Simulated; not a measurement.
Na₂SO₄: S-33 NMR of the central transition

Cell: an entry of the Crystallography Open Database (COD), its atoms then relaxed with PBE in this cell.

Space group Fddd:1 (No. 70); a = 5.8500, b = 9.7500, c = 12.2900 Å.

| site | Wyckoff | site symmetry | x | y | z |
| --- | --- | --- | --- | --- | --- |
| Na | 16f | .2. | 0.5000 | 0.6842 | 0.5000 |
| S | 8a | 222 | 0.0000 | 0.0000 | 0.0000 |
| O | 32h | 1 | 0.8524 | 0.9094 | 0.9313 |

One atom of each set is listed; the run and its k-mesh use a cell of 14 atoms with edges of 7.84, 6.81, 5.69 Å.

Level of theory: DFT, r2SCAN, plane waves and PAW, scalar-relativistic, 500 eV cutoff, Γ-centred 5×5×5 k-points, Fermi–Dirac smearing 0.02 eV.

S-33 has I = 3/2 and Q = -69.40 mb (Pyykkö 2018); at 18.8 T its Larmor frequency is ν₀ = 61.5 MHz. Only the quadrupole interaction is simulated: positions count from each site's isotropic chemical shift, and J coupling is left out, as are shift anisotropy and dipolar coupling, which fast spinning averages.

Simulated pattern of one S site (fast magic-angle spinning, Gaussian broadening 0.008 kHz):

(offset (kHz), height): (-0.3420, 0), (-0.3309, 1), (-0.3197, 8), (-0.3086, 8), (-0.2975, 9), (-0.2864, 9), (-0.2753, 9), (-0.2642, 10), (-0.2531, 11), (-0.2419, 27), (-0.2308, 35), (-0.2197, 38), (-0.2086, 43), (-0.1975, 51), (-0.1864, 83), (-0.1753, 96), (-0.1642, 73), (-0.1530, 66), (-0.1419, 64), (-0.1308, 64), (-0.1197, 66), (-0.1086, 72), (-0.0975, 86), (-0.0864, 100), (-0.0752, 75), (-0.0641, 63), (-0.0530, 57), (-0.0419, 52), (-0.0308, 48), (-0.0197, 34), (-0.0086, 2), (0.0026, 0)

(1) Which |C_Q| and η does the pattern imply?

Answers

(1) The pattern spans 0.310 kHz before broadening and its centre of gravity is at -0.134 kHz, which fixes P_Q; the places of the horns and steps fix η. That gives P_Q = 0.574 MHz, |C_Q| = 0.559 MHz and η = 0.40. The sign of C_Q can't be read from the pattern.

The largest force is 0.7 eV/Å, so the atoms aren't at the calculated equilibrium and relaxing them would move these values.

Timing: the run behind this (14 atoms in its input) took 49 s of wall time on one thread of Arm Neoverse V2. Command: `dft run input.yaml --threads 1 --pin off --max-ram 2560MiB --backend cpu --events-out ev --progress --plain --runs-dir out`. The host was shared, and the program was a development build.
